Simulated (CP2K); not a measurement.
## GePd under changes of volume

One of the cells (15.953 Å³/atom); the others are scaled copies at fixed shape and fractional positions:

```
Ge Pd
1.0
     3.17167    0.00000    0.00000
     0.00000    3.17167    0.00000
     0.00000    0.00000    3.17167
Ge Pd
1 1
Direct
  0.00000 0.00000 0.00000
  0.50000 0.50000 0.50000
```

The cell was built by a generator and needn't be a form met in nature.

```yaml
Program: CP2K 2026.2
Functional: LDA
Potentials_or_basis: GTH_POTENTIALS Ge GTH-PADE-q4, Pd GTH-PADE-q18; TZVP-MOLOPT-PBE-GTH basis
Density_cutoff: 6803 eV
k_mesh: 8 × 8 × 8
Occupations: fermi-dirac, width 0.01 eV
Spin: no spin polarisation
```

```csv
volume (Å³/atom),energy over the lowest point (meV/atom),pressure (GPa)
14.996,0.00,-3.3
15.315,8.87,-5.9
15.634,23.34,-8.6
15.953,42.86,-11.0
16.272,66.91,-13.1
16.591,94.71,-14.8
16.910,?,?
```

Question: What does the run at 16.910 Å³/atom give?

Answer: Energy over the lowest point 125.66 meV/atom; pressure -16.3 GPa.

Worked out: A Birch-Murnaghan fit of order 3 (a polynomial in V^(-2/3)) to the other rows has its minimum at 14.73 Å³/atom, just outside them, with B0 = V·E''(V) = 166 GPa and B' = 4.8. It gives 126.02 meV/atom at 16.910 Å³/atom, against the run's 125.66, and -dE/dV = -16.5 GPa, against -16.3.

Energies are extrapolated to zero smearing.

Caveats: the basis of atomic orbitals isn't converged, which shifts pressures, moduli and gaps.

Timing: 7 timed runs behind this (LDA single point; inputs of 2 atoms) needed 28 to 38 s of wall time each (median 30 s), on one thread of Arm Neoverse V2. Launch command: `OMP_NUM_THREADS=1 cp2k.psmp -i gepd_eos.inp -o gepd_eos.out`. The hosts were shared with other jobs.
